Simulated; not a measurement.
RbLaS₂ under several functionals and dispersion corrections (calculated)

Starting cell:

```
CELL_PARAMETERS angstrom
2.15194 1.24242 7.61537
-2.15194 1.24242 7.61537
0.00000 -2.48485 7.61537
ATOMIC_POSITIONS crystal
Rb 0.50000 0.50000 0.50000
La 0.00000 0.00000 0.00000
S 0.26690 0.26690 0.26690
S 0.73310 0.73310 0.73310
```

Plane waves and PAW, scalar-relativistic (no spin–orbit coupling), 6×6×6 k-mesh. No spin polarisation. In the setting of the table the starting cell (space group R-3m) has 8.011 × 8.011 × 8.011 Å, angles 31.2 / 31.2 / 31.2°. Each functional was followed to zero pressure with shape and atoms relaxed, then fitted over four more volumes within ±4 % of it.

Task: What cell, stiffness and gap does each give?

Result: 
```csv
functional,V0 (Å³/atom),cell,B0 (GPa),B′ from the pressures,gap on the mesh,cutoff (eV)
revPBE + D3(BJ),29.96,"7.990 × 7.990 × 7.990 Å, angles 31.0 / 31.0 / 31.0°",39,4.6,2.72 eV,420
PBEsol,29.74,"7.936 × 7.936 × 7.936 Å, angles 31.2 / 31.2 / 31.2°",40,4.8,2.52 eV,420
RPBE,32.53,"8.224 × 8.224 × 8.224 Å, angles 30.9 / 30.9 / 30.9°",32,4.7,2.85 eV,420
LDA,28.71,"7.806 × 7.806 × 7.806 Å, angles 31.4 / 31.4 / 31.4°",45,5.0,2.39 eV,420
revPBE,32.20,"8.193 × 8.193 × 8.193 Å, angles 30.9 / 30.9 / 30.9°",33,4.7,2.81 eV,420
```

The volumes span 13.3 %, from LDA to RPBE, and the stiffness falls as the cell grows. Adding D3(BJ) to revPBE pulls the cell in by 7.0 %.

Caveats: gaps at these levels are rough, and mostly too small.

Points behind the fit for RPBE:

```
V (Å³/atom)  E − Emin (meV/atom)  P (GPa)
     31.220                 5.72     1.46
     31.870                 1.39     0.69
     32.521                 0.00     0.00
     33.171                 1.23    -0.61
     33.821                 4.82    -1.16
```

Timing: 30 of the runs behind this (inputs of 4 atoms) needed 3.5 to 8 s of wall time each (median 7.1 s), on 4 threads of Arm Neoverse V1. Among them: LDA fixed-volume relaxation (6 runs), 3.5 to 6.7 s each; revPBE fixed-volume relaxation (6 runs), 3.9 to 8 s each; PBEsol fixed-volume relaxation (6 runs), 6.8 to 7.3 s each; RPBE fixed-volume relaxation (6 runs), 4.1 to 7.9 s each. The times give a sense of scale, and aren't a controlled comparison. The hosts were shared, so the times are rough. The program was a development build.
